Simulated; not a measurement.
Level of theory: DFT PBE, scalar-relativistic, plane waves, PAW. All cells share a 420 eV cutoff and Γ-centred k meshes spaced at most about 0.3 Å⁻¹ (2π included). No spin polarisation.

Temperature and zero-point effects are left out.

Question: Which of these relaxed structures of MgZn₂TeSe₂ is the lowest in energy?
A.

Space group P3m1 (No. 156). a = 4.212 Å, b = 4.212 Å, c = 10.466 Å, α = 90.00°, β = 90.00°, γ = 120.00°
| atom | site | symmetry | x | y | z |
| --- | --- | --- | --- | --- | --- |
| Mg | 1a | 3m. | 0.0000 | 0.0000 | 0.0182 |
| Zn | 1c | 3m. | 0.6667 | 0.3333 | 0.6483 |
| Zn | 1b | 3m. | 0.3333 | 0.6667 | 0.3393 |
| Te | 1c | 3m. | 0.6667 | 0.3333 | 0.9024 |
| Se | 1b | 3m. | 0.3333 | 0.6667 | 0.5760 |
| Se | 1a | 3m. | 0.0000 | 0.0000 | 0.2658 |

B.

Space group I-4m2 (No. 119). a = 4.233 Å, b = 4.233 Å, c = 17.840 Å, α = 90.00°, β = 90.00°, γ = 90.00°
```csv
atom,site,symmetry,x,y,z
Mg,2a,-4m2,0.0000,0.0000,0.0000
Zn,4e,2mm.,0.5000,0.5000,0.1612
Te,2d,-4m2,0.5000,0.0000,0.2500
Se,4f,2mm.,0.0000,0.5000,0.0841
```

C.

Space group Imm2 (No. 44). a = 4.206 Å, b = 12.762 Å, c = 5.967 Å, α = 90.00°, β = 90.00°, γ = 90.00°
| atom | site | symmetry | x | y | z |
| --- | --- | --- | --- | --- | --- |
| Mg | 2a | mm2 | 0.0000 | 0.0000 | 0.0297 |
| Zn | 4d | m.. | 0.5000 | 0.1763 | 0.4895 |
| Te | 2b | mm2 | 0.5000 | 0.0000 | 0.7286 |
| Se | 4d | m.. | 0.0000 | 0.1743 | 0.2563 |

Answer: B. The next of these, C, lies 33 meV/atom higher. Counting Se or Te atoms around Mg and Zn (for each partner element, those within 1.25 times its shortest distance or 1.15 times the sum of covalent radii, where it is the nearest in units of that sum or under 1.3): B has Mg 4, Zn 4; C has Mg 4, Zn 4; A has Mg 4, Zn 4. All come from invented guesses.

These runs have no spin–orbit coupling, which can matter for Te. Cells relaxed within their symmetry can be saddle points. Some types were kept out of the candidates beforehand, so the set may lack a known form.
